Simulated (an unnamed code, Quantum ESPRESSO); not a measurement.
# Work function of Be(0001), 4 layers, one monolayer of B on fcc sites, part 4 of 6

How much energy does it take to lift an electron out of Be(0001), 4 layers, one monolayer of B on fcc sites, and how far do the settings matter?

Quantum ESPRESSO 7.5; plane-wave DFT, PBE, GBRV ultrasoft pseudopotentials; geometry and cross-check by the unnamed code with PAW datasets.

So far. Step 7 (Ground state: open boundaries by the effective …): The upper level is 5.190 eV against 5.177 eV from the periodic run.

### 8. SCF with pw.x: PBEsol, GBRV ultrasoft

The geometry stays; functional or pseudopotentials change.

Level of this step: plane-wave DFT, PBEsol, GBRV ultrasoft pseudopotentials (Quantum ESPRESSO 7.5).

File gbrv-pbesol.in:

```
&control
  prefix = 'gbrv-pbesol'
  outdir = './out'
  pseudo_dir = './pseudo'
  calculation = 'scf'
  tprnfor = .true.
/
&system
  ibrav = 0
  nat = 5
  ntyp = 2
  ecutwfc = 40
  ecutrho = 200
  occupations = 'smearing'
  smearing = 'mv'
  degauss = 0.02
  assume_isolated = 'esm'
  esm_bc = 'bc1'
/
&electrons
  conv_thr = 1e-07
  mixing_beta = 0.4
  electron_maxstep = 120
  mixing_mode = 'local-TF'
/
ATOMIC_SPECIES
  Be  9.0122  be_pbesol_v1.4.uspp.F.UPF
  B   10.8100  b_pbesol_v1.4.uspp.F.UPF
CELL_PARAMETERS angstrom
  2.29000000001942 0.00000000000000 0.00000000000000
  1.14500000000971 1.98319817468318 0.00000000000000
  0.00000000000000 0.00000000000000 24.38264500000000
ATOMIC_POSITIONS crystal
  Be  0.666666666667 0.666666666667 -0.144408749168
  Be  -0.000000000000 -0.000000000000 -0.070823008168
  Be  0.666666666667 0.666666666667 0.002299440707
  Be  -0.000000000000 -0.000000000000 0.078839565701
  B   0.333333333333 0.333333333333 0.144408749168
K_POINTS automatic
  12 12 1 0 0 0
```

On the command line:

```console
OMP_NUM_THREADS=1 mpirun -n 2 pw.x -nk 2 -in gbrv-pbesol.in > gbrv-pbesol.out
```

The log of the run:

```text
[banner, memory and clock lines left out]
Program PWSCF v.7.5 starts
[citation notice left out]

[...]
Message from routine setup:
[...]
bravais-lattice index     =            0
     lattice parameter (alat)  =       4.3275  a.u.
     unit-cell volume          =     747.2725 (a.u.)^3
     number of atoms/cell      =            5
     number of atomic types    =            2
     number of electrons       =        19.00
     number of Kohn-Sham states=           14
     kinetic-energy cutoff     =      40.0000  Ry
     charge density cutoff     =     200.0000  Ry
     scf convergence threshold =      1.0E-07
     mixing beta               =       0.4000
     number of iterations used =            8  local-TF  mixing
     Exchange-correlation= SLA  PW   PSX  PSC
                           (   1   4  10   8   0   0   0)

     Effective Screening Medium Method
     Boundary Conditions: Vacuum-Slab-Vacuum
     total charge in unit cell        =   0.0000
     grid points for fit at edges     =        4

[...]
PseudoPot. # 1 for Be read from file:
     ./pseudo/be_pbesol_v1.4.uspp.F.UPF
     Pseudo is Ultrasoft, Zval =  4.0
     Generated by new atomic code, or converted to UPF format
     Using radial grid of  769 points,  6 beta functions with:
                l(1) =   0
                l(2) =   0
                l(3) =   0
                l(4) =   1
                l(5) =   1
                l(6) =   2
     Q(r) pseudized with 10 coefficients,  rinner =    1.000   1.000   1.000
                                                       1.000   1.000

     PseudoPot. # 2 for B  read from file:
     ./pseudo/b_pbesol_v1.4.uspp.F.UPF
     Pseudo is Ultrasoft + core correction, Zval =  3.0
     Generated by new atomic code, or converted to UPF format
     Using radial grid of  781 points,  4 beta functions with:
                l(1) =   0
                l(2) =   0
                l(3) =   1
                l(4) =   1
     Q(r) pseudized with  8 coefficients,  rinner =    1.100   1.100   1.100

     atomic species   valence    mass     pseudopotential
     Be                4.00     9.01220     Be( 1.00)
     B                 3.00    10.81000     B ( 1.00)

      6 Sym. Ops. (no inversion) found

[...]
number of k points=    19  Marzari-Vanderbilt smearing, width (Ry)=  0.0200
[...]
Dense  grid:    35667 G-vectors     FFT dimensions: (  20,  20, 216)

     Smooth grid:    25427 G-vectors     FFT dimensions: (  18,  18, 192)

     Initial potential from superposition of free atoms

     starting charge      18.9991, renormalised to      19.0000

     negative rho (up, down):  7.440E-05 0.000E+00
     Starting wfcs are   24 randomized atomic wfcs

     Self-consistent Calculation

     iteration #  1     ecut=    40.00 Ry     beta= 0.40
     Davidson diagonalization with overlap
     ethr =  1.00E-02,  avg # of iterations =  3.1

     negative rho (up, down):  9.075E-06 0.000E+00

     total energy              =    -118.50760901 Ry
     estimated scf accuracy    <       0.42779532 Ry

     iteration #  2     ecut=    40.00 Ry     beta= 0.40
[...]
negative rho (up, down):  2.241E-07 0.000E+00

[...]
total energy              =    -118.50543314 Ry
     estimated scf accuracy    <       0.24042418 Ry

     iteration #  3     ecut=    40.00 Ry     beta= 0.40
[...]
total energy              =    -118.53410736 Ry
     estimated scf accuracy    <       0.01425416 Ry

     iteration #  4     ecut=    40.00 Ry     beta= 0.40
[...]
c_bands:  2 eigenvalues not converged
     c_bands:  2 eigenvalues not converged
     c_bands:  1 eigenvalues not converged
     c_bands:  1 eigenvalues not converged
[...]
negative rho (up, down):  9.468E-07 0.000E+00

[...]
total energy              =    -118.56886968 Ry
     estimated scf accuracy    <       0.02493267 Ry

     iteration #  5     ecut=    40.00 Ry     beta= 0.40
[...]
c_bands:  2 eigenvalues not converged
     c_bands:  2 eigenvalues not converged
[...]
negative rho (up, down):  7.362E-08 0.000E+00

[...]
total energy              =    -118.55902358 Ry
     estimated scf accuracy    <       0.04375589 Ry

     iteration #  6     ecut=    40.00 Ry     beta= 0.40
[...]
c_bands:  1 eigenvalues not converged
[...]
negative rho (up, down):  4.695E-08 0.000E+00

[...]
total energy              =    -118.55951459 Ry
     estimated scf accuracy    <       0.01975122 Ry

[...]
iteration # 19     ecut=    40.00 Ry     beta= 0.40
[...]
negative rho (up, down):  8.636E-05 0.000E+00

[...]
total energy              =    -118.55535270 Ry
     estimated scf accuracy    <       0.00000115 Ry

     iteration # 20     ecut=    40.00 Ry     beta= 0.40
[...]
negative rho (up, down):  6.113E-05 0.000E+00

[...]
total energy              =    -118.55534170 Ry
     estimated scf accuracy    <       0.00000029 Ry

     iteration # 21     ecut=    40.00 Ry     beta= 0.40
[...]
negative rho (up, down):  6.952E-05 0.000E+00

[...]
total energy              =    -118.55532838 Ry
     estimated scf accuracy    <       0.00000025 Ry

     iteration # 22     ecut=    40.00 Ry     beta= 0.40
[...]
negative rho (up, down):  7.536E-05 0.000E+00

[...]
End of self-consistent calculation

          k = 0.0000 0.0000 0.0000 (  3291 PWs)   bands (ev):

  -104.1160-103.9079-103.6780-103.6437 -17.7624 -15.3268 -13.8103 -11.7691
    -9.4138  -7.7672  -2.2151  -0.6504  -0.3357   0.4970

          k = 0.0000 0.0962 0.0000 (  3259 PWs)   bands (ev):

  -104.1150-103.9070-103.6770-103.6429 -17.5535 -15.1289 -13.6084 -11.5632
    -9.1950  -7.5339  -2.0929  -0.4166  -0.0818   0.7374

[...]
the Fermi energy is    -5.2083 ev

!    total energy              =    -118.55532298 Ry
     estimated scf accuracy    <       0.00000004 Ry
     smearing contrib. (-TS)   =       0.00050102 Ry
     internal energy E=F+TS    =    -118.55582400 Ry

     The total energy is F=E-TS. E is the sum of the following terms:
     one-electron contribution =    1449.86011553 Ry
     hartree contribution      =    -745.29425914 Ry
     xc contribution           =     -22.46671214 Ry
     ewald contribution        =    -800.65496826 Ry

     convergence has been achieved in  22 iterations

     negative rho (up, down):  7.536E-05 0.000E+00

     Forces acting on atoms (cartesian axes, Ry/au):

     atom    1 type  1   force =     0.00000000    0.00000000   -0.00087573
     atom    2 type  1   force =     0.00000000    0.00000000    0.00130645
     atom    3 type  1   force =     0.00000000    0.00000000   -0.00009181
     atom    4 type  1   force =     0.00000000    0.00000000    0.00022284
     atom    5 type  2   force =     0.00000000    0.00000000   -0.00083932

     Total force =     0.001799     Total SCF correction =     0.000604
     SCF correction compared to forces is large: reduce conv_thr to get better values

[...]
```

Read from the output:

| Property | Result |
| --- | --- |
| free energy | -1613.0273 eV |
| Fermi energy | -5.208 eV |
| vacuum line at the lower end of the cell, over the Fermi level | 5.195 eV |
| vacuum line at the upper end of the cell, over the Fermi level | 5.221 eV |

The potential energy, planar mean oscillates, so the rows of the table below give means over windows of 1.81 Å about each position, cut where the curve ends. Its maxima inside the range that stand out by 2 % of the span (Å: eV): -2.6: -1.18, -0.8: -1.51, 1.0: -1.10, 2.7: -2.93. Its minima: -3.5: -7.66, -1.7: -7.98, 0.0: -8.27, 1.9: -8.52, 3.5: -16.0.

Electrostatic potential energy of an electron; zero at the Fermi level. The potential energy, planar mean by z; means over each step:

| z (Å) | potential energy, planar mean (eV) |
| --- | --- |
| -11.29 | 5.20 |
| -9.47 | 5.20 |
| -7.66 | 5.19 |
| -5.85 | 4.98 |
| -4.04 | -2.78 |
| -2.23 | -5.06 |
| -0.42 | -5.35 |
| 1.39 | -5.21 |
| 3.20 | -8.60 |
| 5.01 | 3.56 |
| 6.82 | 5.21 |
| 8.63 | 5.22 |
| 10.44 | 5.22 |

The upper face goes from 5.190 eV (PBE, GBRV) to 5.221 eV, a change of +0.031 eV.

### 9. Ground state: LDA, PseudoDojo norm-conserving

Level of this step: plane-wave DFT, LDA, PseudoDojo norm-conserving pseudopotentials (Quantum ESPRESSO 7.5).

dojo-lda.in, as its differences from the input of step 8:

```diff
@@ -1,3 +1,3 @@
 &control
-  prefix = 'gbrv-pbesol'
+  prefix = 'dojo-lda'
   outdir = './out'
@@ -11,4 +11,4 @@
   ntyp = 2
-  ecutwfc = 40
-  ecutrho = 200
+  ecutwfc = 76
+  ecutrho = 304
   occupations = 'smearing'
@@ -26,4 +26,4 @@
 ATOMIC_SPECIES
-  Be  9.0122  be_pbesol_v1.4.uspp.F.UPF
-  B   10.8100  b_pbesol_v1.4.uspp.F.UPF
+  Be  9.0122  Be.dojo-sr-lda-0.4.1-standard.upf
+  B   10.8100  B.dojo-sr-lda-0.4.1-standard.upf
 CELL_PARAMETERS angstrom
```

On the command line:

```console
OMP_NUM_THREADS=1 mpirun -n 2 pw.x -nk 2 -in dojo-lda.in > dojo-lda.out
```

The log of the run:

```text
[banner, memory and clock lines left out]
Program PWSCF v.7.5 starts
[citation notice left out]

[...]
Message from routine setup:
[...]
bravais-lattice index     =            0
     lattice parameter (alat)  =       4.3275  a.u.
     unit-cell volume          =     747.2725 (a.u.)^3
     number of atoms/cell      =            5
     number of atomic types    =            2
     number of electrons       =        19.00
     number of Kohn-Sham states=           14
     kinetic-energy cutoff     =      76.0000  Ry
     charge density cutoff     =     304.0000  Ry
     scf convergence threshold =      1.0E-07
     mixing beta               =       0.4000
     number of iterations used =            8  local-TF  mixing
     Exchange-correlation= SLA  PW   NOGX NOGC
                           (   1   4   0   0   0   0   0)

     Effective Screening Medium Method
     Boundary Conditions: Vacuum-Slab-Vacuum
     total charge in unit cell        =   0.0000
     grid points for fit at edges     =        4

[...]
PseudoPot. # 1 for Be read from file:
     ./pseudo/Be.dojo-sr-lda-0.4.1-standard.upf
     Pseudo is Norm-conserving, Zval =  4.0
     Generated using ONCVPSP code by D. R. Hamann
     Using radial grid of 1358 points,  4 beta functions with:
                l(1) =   0
                l(2) =   0
                l(3) =   1
                l(4) =   1

     PseudoPot. # 2 for B  read from file:
     ./pseudo/B.dojo-sr-lda-0.4.1-standard.upf
     Pseudo is Norm-conserving + core correction, Zval =  3.0
     Generated using ONCVPSP code by D. R. Hamann
     Using radial grid of 1498 points,  4 beta functions with:
                l(1) =   0
                l(2) =   0
                l(3) =   1
                l(4) =   1

     atomic species   valence    mass     pseudopotential
     Be                4.00     9.01220     Be( 1.00)
     B                 3.00    10.81000     B ( 1.00)

      6 Sym. Ops. (no inversion) found

[...]
number of k points=    19  Marzari-Vanderbilt smearing, width (Ry)=  0.0200
[...]
Dense  grid:    66531 G-vectors     FFT dimensions: (  25,  25, 256)

     Initial potential from superposition of free atoms

     starting charge      18.9991, renormalised to      19.0000

     negative rho (up, down):  1.261E-05 0.000E+00
     Starting wfcs are   12 randomized atomic wfcs +    2 random wfcs

     Self-consistent Calculation

     iteration #  1     ecut=    76.00 Ry     beta= 0.40
     Davidson diagonalization with overlap
     ethr =  1.00E-02,  avg # of iterations = 18.6

     negative rho (up, down):  7.703E-06 0.000E+00

     total energy              =    -116.10283771 Ry
     estimated scf accuracy    <       0.23608468 Ry

     iteration #  2     ecut=    76.00 Ry     beta= 0.40
[...]
negative rho (up, down):  5.126E-08 0.000E+00

[...]
total energy              =    -116.34226509 Ry
     estimated scf accuracy    <       0.34301847 Ry

     iteration #  3     ecut=    76.00 Ry     beta= 0.40
[...]
total energy              =    -116.29014024 Ry
     estimated scf accuracy    <       0.27694113 Ry

     iteration #  4     ecut=    76.00 Ry     beta= 0.40
[...]
total energy              =    -116.31436159 Ry
     estimated scf accuracy    <       0.02448503 Ry

     iteration #  5     ecut=    76.00 Ry     beta= 0.40
[...]
c_bands:  2 eigenvalues not converged
     c_bands:  1 eigenvalues not converged
     c_bands:  2 eigenvalues not converged
     c_bands:  1 eigenvalues not converged
     c_bands:  2 eigenvalues not converged
     c_bands:  1 eigenvalues not converged
[...]
total energy              =    -116.34291938 Ry
     estimated scf accuracy    <       0.08965999 Ry

     iteration #  6     ecut=    76.00 Ry     beta= 0.40
[...]
c_bands:  1 eigenvalues not converged
     c_bands:  1 eigenvalues not converged
[...]
total energy              =    -116.34057948 Ry
     estimated scf accuracy    <       0.06813678 Ry

[...]
iteration # 19     ecut=    76.00 Ry     beta= 0.40
[...]
c_bands:  1 eigenvalues not converged
     c_bands:  1 eigenvalues not converged
[...]
negative rho (up, down):  6.495E-05 0.000E+00

[...]
total energy              =    -116.33971801 Ry
     estimated scf accuracy    <       0.00000666 Ry

     iteration # 20     ecut=    76.00 Ry     beta= 0.40
[...]
c_bands:  1 eigenvalues not converged
[...]
negative rho (up, down):  4.857E-05 0.000E+00

[...]
total energy              =    -116.33970317 Ry
     estimated scf accuracy    <       0.00000079 Ry

     iteration # 21     ecut=    76.00 Ry     beta= 0.40
[...]
c_bands:  2 eigenvalues not converged
[...]
negative rho (up, down):  2.695E-05 0.000E+00

[...]
total energy              =    -116.33969090 Ry
     estimated scf accuracy    <       0.00000028 Ry

     iteration # 22     ecut=    76.00 Ry     beta= 0.40
[...]
End of self-consistent calculation

          k = 0.0000 0.0000 0.0000 (  8251 PWs)   bands (ev):

  -103.7064-103.4842-103.2292-103.2092 -17.7904 -15.3515 -13.8556 -11.8381
    -9.5254  -7.8704  -2.3259  -0.7800  -0.2947   0.4745

          k = 0.0000 0.0962 0.0000 (  8245 PWs)   bands (ev):

  -103.7055-103.4833-103.2281-103.2085 -17.5833 -15.1560 -13.6560 -11.6341
    -9.3074  -7.6390  -2.2089  -0.5502  -0.0447   0.7245

[...]
the Fermi energy is    -5.3392 ev

!    total energy              =    -116.33969243 Ry
     estimated scf accuracy    <       0.00000009 Ry
     smearing contrib. (-TS)   =       0.00045004 Ry
     internal energy E=F+TS    =    -116.34014247 Ry

     The total energy is F=E-TS. E is the sum of the following terms:
     one-electron contribution =    1452.04887062 Ry
     hartree contribution      =    -746.95213343 Ry
     xc contribution           =     -20.78191140 Ry
     ewald contribution        =    -800.65496826 Ry

     convergence has been achieved in  22 iterations

     Forces acting on atoms (cartesian axes, Ry/au):

     atom    1 type  1   force =     0.00000000    0.00000000    0.00473888
     atom    2 type  1   force =     0.00000000    0.00000000    0.00175954
     atom    3 type  1   force =     0.00000000    0.00000000   -0.00135750
     atom    4 type  1   force =     0.00000000    0.00000000    0.00350050
     atom    5 type  2   force =     0.00000000    0.00000000   -0.00868387

     Total force =     0.010727     Total SCF correction =     0.000950

[...]
```

Numbers from this step:

* free energy: -1582.8822 eV
* Fermi energy: -5.339 eV
* vacuum line at the lower end of the cell, over the Fermi level: 5.324 eV
* vacuum line at the upper end of the cell, over the Fermi level: 5.355 eV

The potential energy, planar mean oscillates, so the rows of the table below give means over windows of 1.81 Å about each position, cut where the curve ends. Its maxima inside the range that stand out by 2 % of the span (Å: eV): -2.7: -1.03, -0.9: -1.32, 0.9: -0.985, 2.7: -2.85. Its minima: -3.5: -12.9, -1.7: -13.2, 0.1: -13.4, 1.9: -13.7, 3.5: -15.4.

Electrostatic potential energy of an electron; zero at the Fermi level. Potential energy, planar mean against z; means over each step:

| z (Å) | potential energy, planar mean (eV) |
| --- | --- |
| -11.29 | 5.32 |
| -9.47 | 5.32 |
| -7.66 | 5.32 |
| -5.85 | 5.11 |
| -4.04 | -4.06 |
| -2.23 | -6.32 |
| -0.42 | -6.64 |
| 1.39 | -6.49 |
| 3.20 | -8.19 |
| 5.01 | 3.70 |
| 6.82 | 5.35 |
| 8.63 | 5.35 |
| 10.44 | 5.35 |

The upper face goes from 5.190 eV (PBE, GBRV) to 5.355 eV, a change of +0.165 eV.

(Part 4 of 6 ends here.)

[Logs are printed without paths, hosts, clocks, repeated set-up lines and the standing remarks that a program may print on its own settings, such as how far it seeks lower states.]

[Hosts, paths, dates, database ids (printed as entryN), source tags and the programs' standing remarks are cut or masked in the printed files.]

[Maps of the electrostatic potential energy from the unnamed code leave out the sawtooth potential of an applied field or a dipole correction, so their vacuum need not be flat; planar profiles and work functions include it.]
